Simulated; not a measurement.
An input:

```yaml
crystal:
  lattice:
    - [4.3646624039, 0.0, 0.0]
    - [-2.182331202, 3.7799085207, 0.0]
    - [0.0, 0.0, 2.6755380536]
  atoms:
    - { symbol: Pd, position: [0.0, 0.0, 0.0] }
    - { symbol: Pd, position: [0.3333333333, 0.6666666667, 0.5] }
    - { symbol: Pd, position: [0.6666666667, 0.3333333333, 0.5] }
hamiltonian:
  xc: rpbe
  pseudopotentials:
    kind: paw
    paw:
      Pd: "pseudopotentials/Pd.paw"
basis:
  ecutwfc: 420
  fft_grid_basis: typed
kpoints:
  mp_grid: { grid: [8, 8, 12], shift: [0, 0, 0] }
magnetization:
  spin_polarized: false
scf:
  occupations: { method: fermi_dirac, width: 0.1 }
relax:
  max_steps: 60
  f_tol: 0.01
  cell: {}
```

and its output:

```
Engine: dft, x86_64-unknown-linux-gnu
Pseudopotentials: kind: paw
Pseudopotential: Pd, paw, valence charge 18, recommended cutoff 420 eV (normal) 
Functional definition: RPBE
  parameter kappa = 0.804
  parameter beta = 0.06672455060314922
  exchange = rpbe_x(kappa = kappa, mu = beta*pi^2/3)
  correlation = pbe_c(beta = beta)
Crystal: 3 atoms, lattice volume = 44.141 Å³
Basis set: ecut = 420 eV, 903 PW (Γ), exchange–correlation on 60×60×36 points (8 copies of the dense FFT grid, shifted against one another)
Bands: 33, of which v1, the nominal top of the filled ones, is band 27 counted from 1 (26 counted from 0)
Symmetry: 24 space group operations
Space group: P6/mmm (ITA 191), of the structure as read, at distance tolerance 3.5e-5 Å
k-points: 70 of 768
Non-local potential: Pd, projectors of the file, l = 0: 2, l = 1: 2, l = 2: 2, l = 3: 1
PAW form: soft (Blöchl's): semilocal exchange-correlation on the pseudo side does not see the compensation charge
PAW frozen core: Pd, regenerated for the run's functional, and the local potential with it (the file was generated under x = pbe(κ = 0.804, μ = 0.2195149727645171), c = pbe(β = 0.06672455060314922))
PAW one-centre angular grid: Pd, 590 points (default); XC on 64 Gauss nodes
Initial density: superposition of atomic densities (neutral atoms: chi_scale 0, normalization atom), corrected by the library's trained network
Initial wavefunctions: pseudopotential atomic-orbital guess
Functional: x = rpbe, c = pbe(β = 0.06672455060314922)
SCF iter   1: F=—  HF=-20941.301018 eV  |F-HF|=—  |Δ(HF+E_count)|=         —  Δρ=1.21e-2  dr2=7.33e-2  ethr=1.77e-3  ⟨swp⟩=5.2  Hψ=8983  notcnv=0  defer=21
SCF iter   2: F=—  HF=-20941.294853 eV  |F-HF|=—  |Δ(HF+E_count)|=   6.16e-3  Δρ=7.12e-3  dr2=3.46e-2  ethr=1.36e-4  ⟨swp⟩=1.0  Hψ=2870  notcnv=0  defer=25
SCF iter   3: F=—  HF=-20941.291187 eV  |F-HF|=—  |Δ(HF+E_count)|=   3.67e-3  Δρ=1.43e-3  dr2=7.39e-4  ethr=6.41e-5  ⟨swp⟩=1.0  Hψ=2266  notcnv=0  defer=25
SCF iter   4: F=—  HF=-20941.290992 eV  |F-HF|=—  |Δ(HF+E_count)|=   1.95e-4  Δρ=4.92e-4  dr2=1.17e-4  ethr=1.37e-6  ⟨swp⟩=2.5  Hψ=3969  notcnv=0  defer=25
SCF iter   5: F=—  HF=-20941.290980 eV  |F-HF|=—  |Δ(HF+E_count)|=   1.16e-5  Δρ=1.01e-4  dr2=1.93e-6  ethr=2.16e-7  ⟨swp⟩=1.1  Hψ=2274  notcnv=0  defer=25
SCF iter   6: F=—  HF=-20941.290919 eV  |F-HF|=—  |Δ(HF+E_count)|=   6.07e-5  Δρ=2.29e-5  dr2=1.14e-7  ethr=3.58e-9  ⟨swp⟩=2.0  Hψ=3346  notcnv=0  defer=25
SCF iter   7: F=-20941.290919 eV  HF=-20941.290919 eV  |F-HF|=3.93e-10  |Δ(HF+E_count)|=   1.10e-9  Δρ=2.57e-6  dr2=1.14e-9  ethr=1.85e-10  ⟨swp⟩=4.0  Hψ=6961  notcnv=0
SCF 1 converged in 7 iterations: F = -20941.290919 eV  dr2 = 1.14e-9
...
SCF iter   1: F=—  HF=-20941.523390 eV  |F-HF|=—  |Δ(HF+E_count)|=         —  Δρ=4.63e-4  dr2=4.01e-6  ethr=1.75e-8  ⟨swp⟩=3.0  Hψ=14111  notcnv=0
SCF iter   2: F=—  HF=-20941.523670 eV  |F-HF|=—  |Δ(HF+E_count)|=   2.80e-4  Δρ=2.37e-4  dr2=1.04e-6  ethr=7.42e-9  ⟨swp⟩=2.0  Hψ=3993  notcnv=0
SCF iter   3: F=—  HF=-20941.523765 eV  |F-HF|=—  |Δ(HF+E_count)|=   9.58e-5  Δρ=1.29e-5  dr2=6.68e-9  ethr=1.93e-9  ⟨swp⟩=2.4  Hψ=4059  notcnv=0
SCF iter   4: F=—  HF=-20941.523766 eV  |F-HF|=—  |Δ(HF+E_count)|=   2.07e-7  Δρ=2.05e-6  dr2=1.14e-9  ethr=1.24e-11  ⟨swp⟩=2.0  Hψ=3649  notcnv=0
SCF iter   5: F=—  HF=-20941.523766 eV  |F-HF|=—  |Δ(HF+E_count)|=  5.49e-10  Δρ=3.89e-7  dr2=5.37e-11  ethr=2.12e-12  ⟨swp⟩=2.6  Hψ=3657  notcnv=0
SCF iter   6: F=-20941.523766 eV  HF=-20941.523766 eV  |F-HF|=7.28e-12  |Δ(HF+E_count)|=  1.09e-11  Δρ=8.96e-8  dr2=2.28e-12  ethr=1.00e-12  ⟨swp⟩=5.0  Hψ=8923  notcnv=0
SCF 6 converged in 6 iterations: F = -20941.523766 eV  dr2 = 2.28e-12
relax step   6: F+E_penalty+E_count = -20941.52376567 eV  Δ(F+E_penalty+E_count) = -1.542e-3 eV  max|allowed force component| = 7.093e-17 eV/Å  Δτ_max = 0.0000 Å  P = -0.038 GPa  Ω = 48.496 Å³  stress off target by 3.87e-2 GPa  SCF on the basis re-selected at this cell (its energy is not comparable with the rows above)  (6 SCF iters)
basis re-selected at this cell: Δ(F+E_penalty+E_count) = -1.542e-3 eV, ΔP = -0.038 GPa vs the last step (what re-selecting the basis moved, of the pressure what is left beyond the Pulay correction that the steps carried, after the strain that the cell walked since its last selection, with what the two solves' SCF thresholds leave and, on support functions, any second-order correction that the steps lacked; it is no measure of the basis error at this ecutwfc). The dense FFT grid was sized anew with the basis: this SCF ran on 32×32×20 points, the steps before it on 30×30×18, so part of this shift can come from that change (see relax.cell in the input reference). This SCF's stress stands 3.87e-2 GPa from its target on what of the cell is left free (relax.cell.stress_tol is 5.00e-2 GPa) and its largest allowed force component is 7.09e-17 eV/Å (relax.f_tol is 1.00e-2 eV/Å): within both
SCF converged after 6 iterations
Free energy (F): -20941.523766 eV
Harris-Foulkes:  -20941.523766 eV  (|F-HF|=7.28e-12)
Internal energy: -20941.338089 eV  (E = F + TS)
E sigma→0 (E₀):  -20941.430927 eV
Entropy (-TS):   -0.185677 eV (-61.892 meV/atom)
Fermi energy:    17.629562 eV
--- Per-component energies (eV) ---
  E_band       = -511.510496
  E_kinetic    = 1538.696472
  E_local      = -5657.201395  (includes V_loc(G=0)·N_el)
  E_nonlocal   = 650.028317
  E_hartree    = 2288.290114
  E_xc         = -504.898217
  E_vxc        = -632.208498  (∫ρ·V_xc dr)
  E_paw        = -11274.120782  (= ΣΔE_a)
  E_vpaw       = -987.406279  (= ΣTr[D̂ρ^β])
  E_aug_tail   = 0.000629  (compensation charges beyond the density's cutoff)
  E_ewald      = -7981.806702
  E_core_change = -0.326524  (= ΣΔE_core)
  E_smearing   = -0.185677  (= −TS)
  E_closure    = 0.000000  (closes the sum)
  Σ components = -20941.523766   (vs F -20941.523766, Δ=0.00e0)
--- Forces (eV/Å), atoms counted from 1 ---
  atom   1  Pd    -0.00000000     0.00000000     0.00000000
  atom   2  Pd     0.00000000    -0.00000000     0.00000000
  atom   3  Pd    -0.00000000     0.00000000    -0.00000000
  max |Σ_I F_I| component: 9.25e-18 eV/Å
--- Stress (GPa, compression-positive) ---
       -0.037640      -0.000000      -0.000000
       -0.000000      -0.037640      -0.000000
       -0.000000      -0.000000      -0.038658
  P = ⅓ Tr σ = -0.0380 GPa (-0.380 kbar)
--- Relaxed structure (5 steps of the walk, 5 accepted, 1 SCFs on fresh bases) ---
  F+E_penalty+E_count = -20941.52376567 eV   max|allowed force component| = 7.093e-17 eV/Å   (the final SCF, on the basis selected at the relaxed cell)
  cell:  # Å, volume = 48.4963 Å³
    - [4.548391878770508, 3.0082851200288905e-11, 4.7570762487317545e-34]
    - [-2.2741959394113063, 3.939022913367049, -2.721850530988421e-34]
    - [2.916087740492123e-34, -9.796232253215724e-35, 2.7068388309208755]
  atoms:
    - { symbol: Pd, position: [2.382154667551327e-34, 2.582971202297361e-35, -4.498931396705074e-36] }
    - { symbol: Pd, position: [0.33333333333333326, 0.6666666666666665, 0.49999999999999994] }
    - { symbol: Pd, position: [0.6666666666666665, 0.33333333333333326, 0.49999999999999994] }
```

Launched by

```sh
dft run input.yaml --threads 2 --pin off --max-ram 5120MiB --backend cpu --events-out ev --progress --plain --runs-dir out
```

On 2 threads of Intel(R) Xeon(R) Platinum 8488C (Sapphire Rapids) (shared host) this took about 17 s of wall time and 31 s of CPU time.
